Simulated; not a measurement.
Structures of K2H6Pt: which is lowest?

Plane-wave DFT with scalar-relativistic PAW potentials, cutoff 420 eV, Γ-centred meshes chosen by cell and gap, Gaussian smearing with energies taken to zero width. Every cell was relaxed (cell and atoms) in a run of its own, within the symmetry of its start. Functional: PBEsol.

Relaxed structures (starts from databases or built by putting these elements on another compound's sites):
A. P-31m, 9 atoms in the computed cell, a = 5.696 Å, c = 4.540 Å; sites (symmetry × multiplicity) K 3.2 × 2, H ..m × 6, Pt -3.m × 1; start: built
B. Fm-3m, 9 atoms in the computed cell, a = 8.068 Å; sites (symmetry × multiplicity) K -43m × 8, H 4m.m × 24, Pt m-3m × 4; start: built

Question: Rank them by energy. Could pressure change the order?

Answer:
```csv
structure,group,E − E(lowest) (meV/atom),V (Å³/atom),gap on mesh (eV)
B,Fm-3m,0.0,14.59,3.86
A,P-31m,149,14.18,3.64
```

B is lowest, 149 meV/atom under A. The two lowest differ in volume by under 3 %, too little for a first-order estimate of what pressure does to that pair (other pairs aren't weighed here); with rigid cells even 3 % in favour of the higher one would need about 55 GPa. Other structures may lie lower than all of these, and vibrations aren't counted.

Spin-orbit coupling is left out, which matters for the bands of heavy elements.

Timing: of two timed runs behind this (PBEsol cell relaxation; inputs of 9 atoms), the shorter needed 14 s of wall time and the longer 30 s, on one thread of Arm Neoverse V1. Launch command: `dft run input.yaml --threads 1 --pin off --max-ram 2560MiB --backend cpu --events-out ev --progress --plain --runs-dir out`. The hosts were shared, so the times are rough. The program was a development build.
